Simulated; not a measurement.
input.yaml

```yaml
crystal:
  lattice:
    - [2.9662213379, 0.0, 0.0]
    - [-1.4831106689, 2.5688230318, 0.0]
    - [0.0, 0.0, 4.9768471691]
  atoms:
    - { symbol: Au, position: [0.3333333333, 0.6666666667, 0.25] }
    - { symbol: Au, position: [0.6666666667, 0.3333333333, 0.75] }
hamiltonian:
  xc: r2scan
  pseudopotentials:
    kind: paw
    paw:
      Au: "pseudopotentials/Au.paw"
basis:
  ecutwfc: 500
  fft_grid_basis: typed
kpoints:
  mp_grid: { grid: [14, 14, 8], shift: [0, 0, 0] }
magnetization:
  spin_polarized: false
scf:
  occupations: { method: fermi_dirac, width: 0.1 }
  lower_state_search: "off"
output:
  stress: true
```

Output

```
Engine: dft, x86_64-unknown-linux-gnu
Pseudopotentials: kind: paw
Pseudopotential: Au, paw, valence charge 19, recommended cutoff 500 eV (meta_gga) 
Functional definition: r2SCAN
  parameter k0 = 0.174
  parameter k1 = 0.065
  parameter a1 = 4.9479
  exchange = r2scan_x(k0 = k0, k1 = k1, a1 = a1)
  correlation = r2scan_c
Crystal: 2 atoms, lattice volume = 37.922 Å³
Basis set: ecut = 500 eV, 967 PW (Γ), exchange–correlation on 96×96×160 points (64 copies of the dense FFT grid, shifted against one another)
Bands: 23, of which v1, the nominal top of the filled ones, is band 19 counted from 1 (18 counted from 0)
Symmetry: 24 space group operations
Space group: P63/mmc (ITA 194), of the structure as read, at distance tolerance 3.4e-5 Å
k-points: 120 of 1568
Non-local potential: Au, projectors of the file, l = 0: 3, l = 1: 2, l = 2: 2, l = 3: 1
PAW form: soft (Blöchl's): semilocal exchange-correlation on the pseudo side does not see the compensation charge
PAW frozen core: Au, regenerated for the run's functional (the file was generated under x = pbe(κ = 0.804, μ = 0.2195149727645171), c = pbe(β = 0.06672455060314922))
PAW one-centre angular grid: Au, 590 points (default); XC on 160 Gauss nodes
Initial density: superposition of atomic densities (neutral atoms: chi_scale 0, normalization atom), corrected by the library's trained network
Initial wavefunctions: pseudopotential atomic-orbital guess
Functional: x = r2scan, c = r2scan; τ floored in thin density (d = 2e-4 eV/Å³)
SCF iter   1: F=-26326.877178 eV  HF=-26326.938963 eV  |F-HF|=6.18e-2  |Δ(HF+E_count)|=         —  Δρ=1.49e-2  dr2=9.06e-2  dr2_τ=4.80e-3  ethr=1.77e-3  ⟨swp⟩=4.9  Hψ=10957  notcnv=0
SCF iter   2: F=-26326.917419 eV  HF=-26326.919641 eV  |F-HF|=2.22e-3  |Δ(HF+E_count)|=   1.93e-2  Δρ=5.61e-3  dr2=1.16e-2  dr2_τ=2.38e-3  ethr=2.39e-4  ⟨swp⟩=1.8  Hψ=4955  notcnv=0
SCF iter   3: F=-26326.920801 eV  HF=-26326.920660 eV  |F-HF|=1.41e-4  |Δ(HF+E_count)|=   1.02e-3  Δρ=2.18e-3  dr2=1.50e-3  dr2_τ=5.99e-5  ethr=3.05e-5  ⟨swp⟩=2.5  Hψ=4501  notcnv=0
SCF iter   4: F=-26326.921075 eV  HF=-26326.921091 eV  |F-HF|=1.62e-5  |Δ(HF+E_count)|=   4.31e-4  Δρ=6.47e-4  dr2=1.08e-4  dr2_τ=9.92e-6  ethr=3.94e-6  ⟨swp⟩=2.0  Hψ=5525  notcnv=0
SCF iter   5: F=-26326.921115 eV  HF=-26326.921119 eV  |F-HF|=4.39e-6  |Δ(HF+E_count)|=   2.82e-5  Δρ=1.69e-4  dr2=1.36e-5  dr2_τ=5.67e-7  ethr=2.83e-7  ⟨swp⟩=2.0  Hψ=4623  notcnv=0
SCF iter   6: F=-26326.921113 eV  HF=-26326.921113 eV  |F-HF|=1.07e-8  |Δ(HF+E_count)|=   5.58e-6  Δρ=3.24e-5  dr2=4.21e-7  dr2_τ=7.54e-9  ethr=3.59e-8  ⟨swp⟩=2.0  Hψ=4062  notcnv=0
SCF iter   7: F=-26326.921114 eV  HF=-26326.921114 eV  |F-HF|=1.14e-8  |Δ(HF+E_count)|=   1.30e-7  Δρ=7.17e-6  dr2=2.09e-8  dr2_τ=1.78e-9  ethr=2.63e-10  ⟨swp⟩=4.3  Hψ=9301  notcnv=0
SCF 1 converged in 7 iterations: F = -26326.921114 eV  dr2 = 2.09e-8
SCF converged after 7 iterations
Free energy (F): -26326.921114 eV
Harris-Foulkes:  -26326.921114 eV  (|F-HF|=1.14e-8)
Internal energy: -26326.898848 eV  (E = F + TS)
E sigma→0 (E₀):  -26326.909981 eV
Entropy (-TS):   -0.022266 eV (-11.133 meV/atom)
Fermi energy:    17.698938 eV
--- Per-component energies (eV) ---
  E_band       = -541.288604
  E_kinetic    = 1208.132433
  E_local      = -3738.930628  (includes V_loc(G=0)·N_el)
  E_nonlocal   = 152.470992
  E_hartree    = 1578.703507
  E_xc         = -434.362990
  E_vxc        = -610.831849  (∫ρ·V_xc dr)
  E_paw        = -19462.843944  (= ΣΔE_a)
  E_vpaw       = -751.317827  (= ΣTr[D̂ρ^β])
  E_aug_tail   = 0.001574  (compensation charges beyond the density's cutoff)
  E_vtau       = 41.772664  (kinetic-family band-sum trace: ∫τ·v_τ [+ j·A + Jᵃ·Aᵃ] dr)
  E_ewald      = -5629.717144
  E_core_change = -0.352647  (= ΣΔE_core)
  E_smearing   = -0.022266  (= −TS)
  E_closure    = -0.000000  (closes the sum)
  Σ components = -26326.921114   (vs F -26326.921114, Δ=0.00e0)
--- Stress (GPa, compression-positive) ---
       -9.229521       0.000000       0.000000
        0.000000      -9.229521       0.000000
        0.000000       0.000000      -8.755236
  P = ⅓ Tr σ = -9.0714 GPa (-90.714 kbar)
```

Command:

```sh
dft run input.yaml --threads 1 --pin off --max-ram 3584MiB --backend cpu --events-out ev --progress --plain --runs-dir out
```

On 1 thread of Intel(R) Xeon(R) Platinum 8259CL CPU @ 2.50GHz (Skylake/Cascade Lake) (shared host) this took about 16 s of wall time and 16 s of CPU time.
